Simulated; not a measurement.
Level of theory: DFT PBE, scalar-relativistic, plane waves, PAW. All cells share a 420 eV cutoff and Γ-centred k meshes spaced at most about 0.3 Å⁻¹ (about 0.25 or finer for metals, 2π included). No spin polarisation.

These are static total energies at zero pressure.

Problem. Order these relaxed structures of LiSc2AlN2 by energy, lowest first, with the energy over the lowest of them.
A.

```
CELL_PARAMETERS angstrom
3.26594 0.00000 0.00000
-1.63297 2.82839 0.00000
0.00000 0.00000 10.09259
ATOMIC_POSITIONS crystal
Li 0.00000 0.00000 0.50000
Sc 0.33333 0.66667 0.72417
Sc 0.66667 0.33333 0.27583
Al 0.00000 0.00000 0.00000
N 0.33333 0.66667 0.35230
N 0.66667 0.33333 0.64770
```

B.

```
CELL_PARAMETERS angstrom
3.77154 0.00000 0.00000
0.00000 3.77154 0.00000
0.00000 0.00000 6.39076
ATOMIC_POSITIONS crystal
Li 0.00000 0.00000 0.50000
Sc 0.50000 0.50000 0.79028
Sc 0.50000 0.50000 0.20972
Al 0.00000 0.00000 0.00000
N 0.50000 0.00000 0.00000
N 0.00000 0.50000 0.00000
```

C.

```
CELL_PARAMETERS angstrom
-2.21402 2.21402 4.09031
2.21402 -2.21402 4.09031
2.21402 2.21402 -4.09031
ATOMIC_POSITIONS crystal
Li 0.00000 0.00000 0.00000
Sc 0.75000 0.25000 0.50000
Sc 0.25000 0.75000 0.50000
Al 0.50000 0.50000 0.00000
N 0.26002 0.26002 0.00000
N 0.73998 0.73998 0.00000
```

Solution. C (0 meV/atom), A (189 meV/atom), B (270 meV/atom). Forms: C I4/mmm; A P-3m1; B P4/mmm. Counting N atoms around Al, Li and Sc (those within 1.25 times the shortest such distance or 1.15 times the sum of covalent radii; the shortest distance is added where it is long for a bond): C has Li 2, Sc 4, Al 2; A has Li 6 from 2.4 Å, Sc 3, Al 6 from 4.0 Å; B has Li 8 from 3.7 Å, Sc 4, Al 4. All come from invented guesses.

Cells relaxed within their symmetry can be saddle points. Some structure types and database cells were kept out of the candidates from the start, so a known form may be missing.
